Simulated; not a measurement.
## Ta started on a Ca site in rocksalt CaO, 64 atoms, charge 0

All numbers come from an electronic-structure code (PAW, plane waves, no spin–orbit coupling) at the single k point (¼, ¼, ¼) without its symmetry partners. The atoms were relaxed with PBEsol in a fixed cell; other functionals are single points on those atoms unless said otherwise. The valence top and gap of the host come from its small cell on a dense mesh, with the band extrema sought between the mesh points, lined up by the mean potential, PBEsol gap 3.54 eV, HSE06 gap 5.31 eV.

Cell: a = 9.535 Å, b = 9.535 Å, c = 9.535 Å, α = 90.00°, β = 90.00°, γ = 90.00°.

Nearest atoms after relaxation, from the placed atom (for vacancies from the middle of the vacant sites): O at 2.25 Å, O at 2.25 Å, O at 2.25 Å, O at 2.25 Å, O at 2.25 Å, O at 2.25 Å, Ca at 3.34 Å, Ca at 3.34 Å.

Chemical potentials μ are those of reference phases of the elements at zero temperature by the same functional (the usual solids, diamond for C, grey Sn, and the molecules H2, N2, O2, F2, Cl2, Br2 and S8).

```csv
functional,E(defect) − E(host) − Σ nμ + q·E_VBM (eV),monopole (eV),alignment (eV),formation energy at E_F = VBM (eV),moment (μB),"wall time, shared host"
PBEsol,4.47,0.00,0.00,4.47,3.0,5.6 s on NVIDIA GB200 (relaxation)
HSE06,4.58,0.00,0.00,4.58,3.0,24 s on NVIDIA GB200
```

HSE06 one-electron levels near the gap (the ten most localised at most), from the host's valence top:

```csv
level (eV),spin,filling,atoms sharing it,element of the atom with most weight
4.18,up,1.00,3.8,Ta
4.18,up,1.00,3.8,Ta
4.19,up,1.00,3.8,Ta
```

All elements are taken at their own reference at once; growth conditions shift these energies, within the limits that competing phases set.

One k point and a cell of this size can leave errors of several tenths of an eV in such numbers.
